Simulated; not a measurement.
Method: DFT PBE, scalar-relativistic, plane waves, PAW. All cells share a 420 eV cutoff and Γ-centred k meshes spaced at most about 0.3 Å⁻¹ (about 0.25 or finer for metals, 2π included). No spin polarisation in the final relaxations.

Temperature and zero-point effects are left out.

Two forms of Sc₃PN₂ were relaxed alike.

A.

```
CELL_PARAMETERS angstrom
5.86996 0.00000 0.00000
-2.93498 5.08354 0.00000
0.00000 0.00000 2.91578
ATOMIC_POSITIONS crystal
Sc 0.50000 0.50000 0.50000
Sc 0.50000 0.00000 0.50000
Sc 0.00000 0.50000 0.50000
P 0.00000 0.00000 0.00000
N 0.66667 0.33333 0.00000
N 0.33333 0.66667 0.00000
```

B.

```
CELL_PARAMETERS angstrom
3.35437 0.00000 0.00000
0.00000 3.35437 0.00000
0.00000 0.00000 8.62469
ATOMIC_POSITIONS crystal
Sc 0.50000 0.50000 0.00000
Sc 0.00000 0.50000 0.37968
Sc 0.50000 0.00000 0.62032
P 0.00000 0.00000 0.00000
N 0.00000 0.50000 0.61844
N 0.50000 0.00000 0.38156
```

Question: Which would you expect to be lower, and how large is the difference?

Answer: B is lower, by 39 meV/atom. A has space group P6/mmm (No. 191), 14.5 Å³/atom and no gap on its mesh; B has space group P-4m2 (No. 115), 16.2 Å³/atom and a gap of 0.04 eV. Counting N or P atoms around Sc (for each partner element, those within 1.25 times its shortest distance or 1.15 times the sum of covalent radii, where it is the nearest in units of that sum or under 1.3; a plus sign parts groups by distance over the sum of covalent radii; a slash parts the counts of unlike sites), A has Sc 4+4 and B has Sc 4/1+4. The lower one is the more open, so pressure narrows the difference. Both come from invented guesses. A third cell relaxed alike, in Cmmm, lies 139 meV/atom below the lower of the two.

Cells relaxed within their symmetry can be saddle points.

Timing: 3 of the runs behind this (PBE cell relaxation; inputs of 6 atoms) took 75 s to 2.6 min of wall time each, on one thread of Intel Xeon at 2.7 GHz. Launch command: `dft run input.yaml --threads 1 --pin off --max-ram 2560MiB --backend cpu --events-out ev --progress --plain --runs-dir out`. The hosts were shared, and the program was a development build.
